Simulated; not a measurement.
Theory: DFT PBE, scalar-relativistic, plane waves, PAW. Settings: cutoff 420 eV, Γ-centred meshes spaced at most about 0.3 Å⁻¹, and about 0.25 Å⁻¹ or finer for metals (2π included), Gaussian smearing. No spin polarisation.

All energies are static (0 K, no zero-point motion).

Compare these two cells of BaY₂Si₂, each relaxed at this level.

A.

```xyz
5
Lattice="4.8628 0.0000 0.0000 -2.4314 4.2113 0.0000 0.0000 0.0000 8.1460" Properties=species:S:1:pos:R:3 pbc="T T T"
Ba    0.0000    0.0000    0.0000
Y     2.4314    1.4038    2.9686
Y     0.0000    2.8075    5.1775
Si    2.4314    1.4038    5.9339
Si    0.0000    2.8075    2.2122
```

B.

```xyz
5
Lattice="-2.4182 2.4182 6.1345 2.4182 -2.4182 6.1345 2.4182 2.4182 -6.1345" Properties=species:S:1:pos:R:3 pbc="T T T"
Ba    0.0000    0.0000    0.0000
Y     0.0000    2.4182    3.0673
Y     2.4182    0.0000    3.0673
Si    0.0000    0.0000    4.8169
Si    0.0000    0.0000    7.4522
```

**Question.** Which is lower in energy, and by how much?

**Answer.** B is lower, by 27 meV/atom. A has space group P-3m1 (No. 164), 33.4 Å³/atom and a gap of 0.21 eV on its mesh; B has the ThCr2Si2 type, space group I4/mmm (No. 139), 28.7 Å³/atom and no gap. Counting Si atoms around Ba and Y (those within 1.25 times the shortest such distance or 1.15 times the sum of covalent radii, 1.27 where that leaves under three), A has Ba 6, Y 4 and B has Ba 8, Y 4. The denser one is the lower, and pressure would at first widen the difference. Both come from invented guesses. Shaken at random and relaxed again, A came back.

The k mesh leaves some 4 meV/atom of noise in the energy of each metallic cell. Kohn–Sham gaps at this level usually fall short of measured ones. Cells without such a test can be saddle points.
